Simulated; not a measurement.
Runs of the program on BaCu. It takes space group Fm-3m (No. 225, cubic). The conventional cell has a = 5.975 Å, b = 5.975 Å, c = 5.975 Å, α = 90.00°, β = 90.00°, γ = 90.00°. Around Ba (site symmetry m-3m) lie 6 Cu at 2.99 Å. Cu (site symmetry m-3m) has 6 Ba at 2.99 Å as nearest neighbours. The cell was built by a generator and needn't be a form met in nature.

| task | level | U | hubbard projectors | double counting | points for each segment of the path | gap on the mesh (eV) | pressure (GPa) |
| --- | --- | --- | --- | --- | --- | --- | --- |
| density of states | PBEsol+U | Cu d U = 5 eV | ortho-atomic (the default) | fll (the default) | - | none | 8.5 |
| density of states | PBEsol | - | - | - | - | none | 7.8 |
| band structure | PBE | - | - | - | 14 | none | 10.8 |
| band structure | LDA | - | - | - | 14 | none | (a) |
| density of states | PBEsol+U | Cu d U = 8 eV | ortho-atomic (the default) | fll (the default) | - | none | (b) |
| band structure | RPBE | - | - | - | 14 | none | 12.7 |
| band structure | PBEsol | - | - | - | 14 | none | 7.8 |
| density of states | PBEsol+U | Cu d U = 2 eV | ortho-atomic (the default) | fll (the default) | - | none | 8.1 |

Alike in all rows: potentials or basis built-in PAW; no spin polarisation; cell as given; k mesh 8 × 8 × 8; cutoff (eV) 420; smearing fermi-dirac 0.05 eV.

**Question.** Fill in the values left out.

**Answer.** (a) 6.0; (b) 8.8.

Caveats: the PAW data sets come from PBE, with cores solved anew for the run's functional, which leaves a small shift of forces and pressure (some runs); the density of states is complete only up to the lowest level of the last band computed (some runs); spin-orbit coupling is left out, which moves the levels of the heavy elements (some runs); U without spin polarisation on a metal has little footing (some runs); the U is typed as a test and isn't derived for this compound (some runs).

A k mesh can miss the band edges, and the runs leave out spin-orbit coupling on Ba.

A gap of «none» marks a metal or a gap under the smearing width.

Timing: 8 timed runs behind this (inputs of 2 atoms) needed 2.1 to 3.7 s of wall time each (median 3.3 s), on 2 threads of Arm Neoverse V1. For example: PBEsol band structure, 2.8 s; RPBE band structure, 2.8 s; LDA band structure, 3.7 s; PBE band structure, 3.7 s. Launch command: `dft run input.yaml --threads 2 --pin off --max-ram 5632MiB --backend cpu --events-out ev --progress --plain --runs-dir out`. The times give a sense of scale, and aren't a controlled comparison. The hosts were shared with other jobs. The program was a development build.
